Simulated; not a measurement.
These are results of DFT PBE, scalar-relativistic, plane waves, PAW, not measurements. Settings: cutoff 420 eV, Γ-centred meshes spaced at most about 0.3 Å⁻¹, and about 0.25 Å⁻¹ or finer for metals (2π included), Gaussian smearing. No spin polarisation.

These are static total energies at zero pressure.

Two relaxed structures of Ta₂AlF₃:

1.

```cif
data_structure
_symmetry_space_group_name_H-M 'P4/mmm'
_symmetry_Int_Tables_number 123
_cell_length_a 3.5446
_cell_length_b 3.5446
_cell_length_c 12.2771
_cell_angle_alpha 90.000
_cell_angle_beta 90.000
_cell_angle_gamma 90.000
_cell_volume 154.25
loop_
_atom_site_label
_atom_site_type_symbol
_atom_site_symmetry_multiplicity
_atom_site_Wyckoff_symbol
_atom_site_fract_x
_atom_site_fract_y
_atom_site_fract_z
_atom_site_occupancy
Ta1 Ta 1 c 0.50000 0.50000 0.00000 1
Ta2 Ta 1 b 0.00000 0.00000 0.50000 1
Al1 Al 1 a 0.00000 0.00000 0.00000 1
F1 F 2 g 0.00000 0.00000 0.65215 1
F2 F 1 d 0.50000 0.50000 0.50000 1
```

2.

```cif
data_structure
_symmetry_space_group_name_H-M 'P-62m'
_symmetry_Int_Tables_number 189
_cell_length_a 6.4565
_cell_length_b 6.4565
_cell_length_c 2.5964
_cell_angle_alpha 90.000
_cell_angle_beta 90.000
_cell_angle_gamma 120.000
_cell_volume 93.73
loop_
_atom_site_label
_atom_site_type_symbol
_atom_site_symmetry_multiplicity
_atom_site_Wyckoff_symbol
_atom_site_fract_x
_atom_site_fract_y
_atom_site_fract_z
_atom_site_occupancy
Ta1 Ta 2 d 0.33333 0.66667 0.50000 1
Al1 Al 1 b 0.00000 0.00000 0.50000 1
F1 F 3 g 0.34219 0.00000 0.50000 1
```

Problem. Which is lower in energy, and by how much?

Solution. Cell 2 is lower, by 137 meV/atom. Cell 1 has space group P4/mmm (No. 123), 25.7 Å³/atom and no gap on its mesh; cell 2 has space group P-62m (No. 189), 15.6 Å³/atom and no gap. Counting F atoms around Al and Ta (those within 1.25 times the shortest such distance or 1.15 times the sum of covalent radii; a plus sign parts nearer from farther groups; the shortest distance is added where it is long for a bond; a slash parts the counts of unlike sites), cell 1 has Ta 2+4/8+2 from 5.0 Å, Al 2 from 4.3 Å and cell 2 has Ta 3, Al 3 from 2.2 Å. In cell 1, around Ta on its first site lie 4 Al at 2.51 Å; Al has 4 Ta at 2.51 Å; F on a site of symmetry 4mm has 1 Ta at 1.87 Å; 2 more sites not described. In cell 2, Ta has 3 F at 2.12 Å and 2 Ta at 2.60 Å; Al is surrounded by 3 F at 2.21 Å and 2 Al at 2.60 Å; F has 2 Ta at 2.12 Å, 1 Al at 2.21 Å and 2 F at 2.60 Å. Both come from invented guesses. The lowest form computed isn't among them: it has space group R-3m (No. 166), 15.3 Å³/atom and lies 0.41 eV/atom below the best shown.

Weakly bound directions are ill-defined at this level, which has no dispersion term (P4/mmm), and this can change margins and order among such cells. These runs have no spin–orbit coupling, which can matter for Ta. Cells relaxed within their symmetry can be saddle points. Some structure types and database cells were kept out of the candidates from the start, so a known form may be missing.
